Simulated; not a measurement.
The elements of this relaxed trial crystal are hidden behind letters.

```
lattice vectors (Å)
   4.3900    0.0000    0.0000
  -2.1950    3.8019    0.0000
   0.0000    0.0000   21.4888
fractional positions
X 0.0000 0.0000 0.9995
X 0.3333 0.6667 0.8333
X 0.6667 0.3333 0.6671
X 0.0000 0.0000 0.5007
X 0.6667 0.3333 0.1655
Z 0.3333 0.6667 0.3337
Q 0.3333 0.6667 0.9582
Q 0.6667 0.3333 0.7920
Q 0.0000 0.0000 0.6257
Q 0.3333 0.6667 0.4596
Q 0.6667 0.3333 0.2905
Q 0.0000 0.0000 0.1244
```

All numbers below come from DFT PBE, scalar-relativistic, plane waves, PAW. Settings of the last relaxation (12-atom cell): 420 eV, 12×12×2 k points, Gaussian smearing of 0.01 eV, no spin polarisation.

| Item | Value |
| --- | --- |
| Space group | P3m1 (No. 156) |
| Conventional cell | a = 4.390 Å, c = 21.489 Å |
| Volume per atom | 29.89 Å³ |
| Density | 5.72 g/cm³ |
| Energy over the elements | −0.562 eV/atom |
| Gap on the 12×12×2 mesh of the 12-atom cell | 0.09 eV |

Energies are uncorrected and count from the elements' standard states at the same level.

Problem. X is a d-block element of period 5, Z is a d-block element of period 6 and Q is a p-block element of period 4. Which elements are they?

Solution. X = Cd, Z = Hg, Q = Se, so the formula is Cd5HgSe6. Density times volume gives a mean mass of 5.72 × 29.89/1.6605 = 103.0 u per atom, and this set has 103.0 u. Cd on its first site has 4 Se at 2.68–2.69 Å; Hg has 4 Se at 2.70–2.71 Å; Se on its first site is surrounded by 4 Cd at 2.68–2.69 Å; 9 more sites not described. Other sets within the hints have nearly the same mass, so mass alone doesn't settle it; this one was computed.

These runs have no spin–orbit coupling, which can matter for Hg. Kohn–Sham gaps at this level usually fall short of measured ones. The missing spin–orbit coupling can work the other way here. A later test with randomly moved atoms came back to the same energy, though modes that don't fit the test's cell weren't probed.

Wall times with 12 atoms in the input, where recorded: PBE single point, 6.6 s; PBE cell relaxation, 81 s. They ran on 4 threads of Intel Xeon Platinum 8488C (Sapphire Rapids). Launch command: `dft run input.yaml --threads 4 --pin off --max-ram 8192MiB --backend cpu --events-out ev --progress --plain --runs-dir out`. Each time covers all that its run computed. The hosts were shared with other jobs. The program was a development build.
